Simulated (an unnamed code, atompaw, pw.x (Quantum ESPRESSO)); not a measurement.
**What a changed setting does to a pw.x run (sc Li)**

Potential: PAW, atompaw 4.2.0.5, PBE; core [He], reference 2s1 2p0; waves: 2s (bound): rc 2.18 bohr; 2s channel at 0.15 Ry: rc 2.06 bohr; 2p (bound, empty): rc 2.18 bohr; 2p channel at 1.05 Ry: rc 2.18 bohr; local part: vpsmatchnc scheme with l = 2 at 0 Ry, radius 1.56 bohr; core correction: smooth core density matched at 1.30 bohr; augmentation: sinc compensation charge, radius 1.78 bohr; PAW radius 2.18 bohr; waves and projectors: custom rrkj vanderbiltortho.

The reference run (k-mesh 12³, cutoffs 40/400 Ry, Fermi–Dirac 0.01 Ry, mixing_beta 0.4, conv_thr 1e-9, no spin) gives -0.03 GPa at 20.588 Å³/atom, where all-electron LAPW gives -0.06 GPa. This run, with its own iteration cap, changes degauss to 0, a wrong or extreme entry chosen on purpose.

```
&control
  calculation='scf', prefix='x', pseudo_dir='./', outdir='./tmp', tstress=.true., disk_io='none'
/
&system
  ibrav=0, nat=1, ntyp=1, ecutwfc=40, ecutrho=400, nbnd=7,
  occupations='smearing', smearing='fd', degauss=0
/
&electrons
  conv_thr=1e-09, mixing_beta=0.4, electron_maxstep=70
/
ATOMIC_SPECIES
Li 1.0 Li.UPF
CELL_PARAMETERS angstrom
  2.74076239 0.00000000 0.00000000
  0.00000000 2.74076239 0.00000000
  0.00000000 0.00000000 2.74076239
ATOMIC_POSITIONS crystal
Li 0.0000 0.0000 0.0000
K_POINTS automatic
12 12 12 0 0 0
```

```bash
pw.x < Li.scf.in > Li.scf.out
```

Q: How does the run end?

A: It stops with "set_occupations: smearing requires a value for gaussian broadening (degauss)".

```
Error in routine  set_occupations (1):
      smearing requires a value for gaussian broadening (degauss)
```

The run took about 0.5 s on one core of a shared host (Intel(R) Xeon(R) Platinum 8375C CPU @ 2.90GHz, 128 threads, 992 GiB, load 165).

Quantum ESPRESSO was version 7.5.
